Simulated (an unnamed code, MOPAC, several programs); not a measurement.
**What each method gives for La₂AsN (ordering on rocksalt)**

La₂AsN, ordered on the rocksalt lattice (R-3m) with 4 atoms a cell, relaxed with r2SCAN in the unnamed code, was computed with several methods. The symmetry is R-3m (No. 166, trigonal); a = 4.028 Å, c = 20.213 Å in the conventional setting, 23.67 Å³ an atom. N has 6 La at 2.74 Å; As has 6 La at 3.02 Å; La has 3 N at 2.74 Å and 3 As at 3.02 Å. (Calculated; spin-unpolarised; the phase may be known or hypothetical.)

```yaml
crystal:
  lattice:
    - [2.01416, 1.16288, 6.73759]
    - [-2.01416, 1.16288, 6.73759]
    - [0.00000, -2.32576, 6.73759]
  atoms:
    - { symbol: N, position: [0.00000, 0.00000, 0.00000] }
    - { symbol: As, position: [0.50000, 0.50000, 0.50000] }
    - { symbol: La, position: [0.26163, 0.26163, 0.26163] }
    - { symbol: La, position: [0.73837, 0.73837, 0.73837] }
```

Gaps and times are for a single point on this cell; volume and bulk modulus come from each method's own relaxation or energy curve at fixed shape, which is too stiff where a cell has free coordinates or axes. Times are rough, from shared hosts (Arm Neoverse V2), and each method has its own mesh and cell size. A double dagger marks a value from a curve with shape and coordinates held. PM7 (MOPAC) treats a cluster of cells at its zone centre, which samples few k points: where these miss a band edge, the gap comes out too large for that reason alone. Gaps from k meshes are read at a limited set of points (mesh, symmetry points, PBE's band edges), so each method's own least gap may be somewhat smaller. xTB and the PM methods were fitted mostly to molecules, and can miss a solid's gap by electronvolts. d marks a direct gap, i an indirect one (no mark: not told apart), a dash a value that wasn't computed or didn't pass its checks.

```json
{"method": "light PBE (260 eV and a coarse mesh)", "kind": "light plane-wave", "gap (eV)": "overlap 0.30", "own volume (Å³/atom)": "–", "bulk modulus (GPa)": "–", "atoms computed": "4", "processor time": "1.6 s"}
{"method": "PBE", "kind": "semilocal", "gap (eV)": "overlap 0.28", "own volume (Å³/atom)": "23.68", "bulk modulus (GPa)": "87‡", "atoms computed": "4", "processor time": "10 s"}
{"method": "r2SCAN", "kind": "semilocal", "gap (eV)": "overlap 0.16", "own volume (Å³/atom)": "23.67", "bulk modulus (GPa)": "93‡", "atoms computed": "4", "processor time": "29 s"}
{"method": "PM7 (MOPAC)", "kind": "semi-empirical", "gap (eV)": "5.33", "own volume (Å³/atom)": "–", "bulk modulus (GPa)": "–", "atoms computed": "108", "processor time": "–"}
```

Runs without a result: GFN1-xTB (tblite) (single point), GFN2-xTB (tblite) (single point), PBE/single zeta (GPAW) (single point).

With PBE and r2SCAN the bands overlap or touch, or nearly. Semilocal functionals can close a real gap, so this doesn't show a metal; small gaps of other methods may in turn close between the points read or with spin-orbit coupling, and the solid may be a semimetal.

Spin-orbit coupling is left out.
